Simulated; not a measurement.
System: CrTe, 4 atoms in the cell.

Method: PBE with spin–orbit coupling, plane waves, norm-conserving pseudopotentials.

Cutoff 1279 eV; k-mesh 6×6×4 Γ-centred; Fermi–Dirac smearing of 0.1 eV; starting moments Cr1 4, Cr2 4 μB along [0, 0, 1].

```xyz
4
Lattice="4.0000 0.0000 0.0000 -2.0000 3.4641 0.0000 0.0000 0.0000 6.2500" Properties=species:S:1:pos:R:3 pbc="T T T"
Cr    0.0000    0.0000    0.0000
Cr    0.0000    0.0000    3.1250
Te    0.0000    2.3094    1.5625
Te    2.0000    1.1547    4.6875
```

Problem. Would the cell expand or shrink if it were free to relax?

Solution. The pressure is 4.91 GPa, so at these settings the cell is compressed and would expand.

Problem. How long does `dft run input.yaml --threads 1` take on 1 core of an Intel Xeon Platinum 8488C (shared host)?

Solution. About 4.3 min for 14 electronic iterations.

The stress includes the program's correction for the finite plane-wave basis.

The k-mesh is modest, so these values aren't fully converged in k. One magnetic order was tried; another may lie lower.
